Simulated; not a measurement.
**Ga9Ni13: a trial structure relaxed**

Computed with an electronic-structure code (DFT PBE, scalar-relativistic, plane waves, PAW, unless a step's input says otherwise).

## (1) Starting point

Symmetry: C2/m, No. 12, monoclinic system. Conventional cell: a = 9.833 Å, b = 7.808 Å, c = 8.392 Å, α = 90.00°, β = 125.38°, γ = 90.00°. Ga (site symmetry 1) has 9 Ni at 2.42 to 2.78 Å as nearest neighbours. Ga (site symmetry m) is surrounded by 7 Ni at 2.42 to 2.50 Å and 1 Ga at 2.72 Å. Around Ga (site symmetry m) lie 10 Ni at 2.36 to 2.62 Å. Ga (site symmetry 2/m) is surrounded by 8 Ni at 2.43 to 2.45 Å. Ni (site symmetry 1) has 6 Ga at 2.36 to 2.49 Å and 5 Ni at 2.57 to 2.69 Å as nearest neighbours. Ni (site symmetry m) has 6 Ga at 2.37 to 2.62 Å and 5 Ni at 2.53 to 2.63 Å as nearest neighbours. Around Ni (site symmetry m) lie 6 Ga at 2.44 to 2.78 Å and 6 Ni at 2.48 to 2.64 Å. Ni (site symmetry 2) is surrounded by 6 Ga at 2.42 to 2.51 Å and 6 Ni at 2.46 to 2.69 Å.

As a file:

```xyz
22
Lattice="4.9165 -3.9039 0.0000 4.9165 3.9039 0.0000 -4.8592 0.0000 6.8418" Properties=species:S:1:pos:R:3 pbc="T T T"
Ga    1.1654    2.2474    4.7188
Ga    3.8084    2.2474    2.1230
Ga    3.8084   -2.2474    2.1230
Ga    1.1654   -2.2474    4.7188
Ga    3.8641    0.0000    6.0532
Ga    1.1097    0.0000    0.7886
Ga   -1.1742    0.0000    5.7023
Ga    6.1480    0.0000    1.1395
Ga    2.4869    0.0000    3.4209
Ni    1.3509    1.8653    2.3173
Ni    3.6229    1.8653    4.5246
Ni    3.6229   -1.8653    4.5246
Ni    1.3509   -1.8653    2.3173
Ni    1.4474    0.0000    5.6182
Ni    3.5264    0.0000    1.2236
Ni    4.9261    0.0000    3.3296
Ni    0.0477    0.0000    3.5123
Ni    4.9165    1.8684    0.0000
Ni   -2.4296    0.0000    3.4209
Ni    2.4583    1.9519    0.0000
Ni    2.4583   -1.9519    0.0000
Ni    4.9165   -1.8684    0.0000
```

(A quick probe on a coarse mesh, which set the mesh and smearing, is not shown.)

## (3) Coarse relaxation

input.yaml

```yaml
crystal:
  lattice:
    - [4.9165205144, -3.9038617221, 0.0]
    - [4.9165205144, 3.9038617221, 0.0]
    - [-4.8592375741, 0.0, 6.8418130101]
  atoms:
    - { symbol: Ga, position: [0.17149659, 0.74719391, 0.6896974] }
    - { symbol: Ga, position: [0.25280609, 0.82850341, 0.3103026] }
    - { symbol: Ga, position: [0.82850341, 0.25280609, 0.3103026] }
    - { symbol: Ga, position: [0.74719391, 0.17149659, 0.6896974] }
    - { symbol: Ga, position: [0.83019307, 0.83019307, 0.88474327] }
    - { symbol: Ga, position: [0.16980693, 0.16980693, 0.11525673] }
    - { symbol: Ga, position: [0.29245821, 0.29245821, 0.83344764] }
    - { symbol: Ga, position: [0.70754179, 0.70754179, 0.16655236] }
    - { symbol: Ga, position: [0.5, 0.5, 0.5] }
    - { symbol: Ni, position: [0.06585065, 0.54366989, 0.33869107] }
    - { symbol: Ni, position: [0.45633011, 0.93414935, 0.66130893] }
    - { symbol: Ni, position: [0.93414935, 0.45633011, 0.66130893] }
    - { symbol: Ni, position: [0.54366989, 0.06585065, 0.33869107] }
    - { symbol: Ni, position: [0.5529936, 0.5529936, 0.82116265] }
    - { symbol: Ni, position: [0.4470064, 0.4470064, 0.17883735] }
    - { symbol: Ni, position: [0.74146544, 0.74146544, 0.48664865] }
    - { symbol: Ni, position: [0.25853456, 0.25853456, 0.51335135] }
    - { symbol: Ni, position: [0.26069442, 0.73930558, 0.0] }
    - { symbol: Ni, position: [0.0, 0.0, 0.5] }
    - { symbol: Ni, position: [0.0, 0.5, 0.0] }
    - { symbol: Ni, position: [0.5, 0.0, 0.0] }
    - { symbol: Ni, position: [0.73930558, 0.26069442, 0.0] }
basis:
  ecutwfc: 420
kpoints:
  mp_grid: { grid: [4, 4, 4] }
hamiltonian:
  xc: pbe
scf:
  occupations: { method: gaussian, width: 0.1 }
  lower_state_search: "off"
output:
  forces: true
  stress: true
  eigenvalues: true
relax:
  adjacent_minimum: "off"
  f_tol: 0.04
  max_steps: 70
  cell: { stress_tol: 0.4 }
```

The run is started by

```bash
dft run input.yaml --threads 8 --pin off --max-ram 20480MiB --backend cpu --events-out ev --progress --plain --runs-dir out
```

Q: Estimate wall time and peak memory on 8 threads of Arm Neoverse N1, shared host.

About 1.9 min, with a peak of 2.9 GiB.
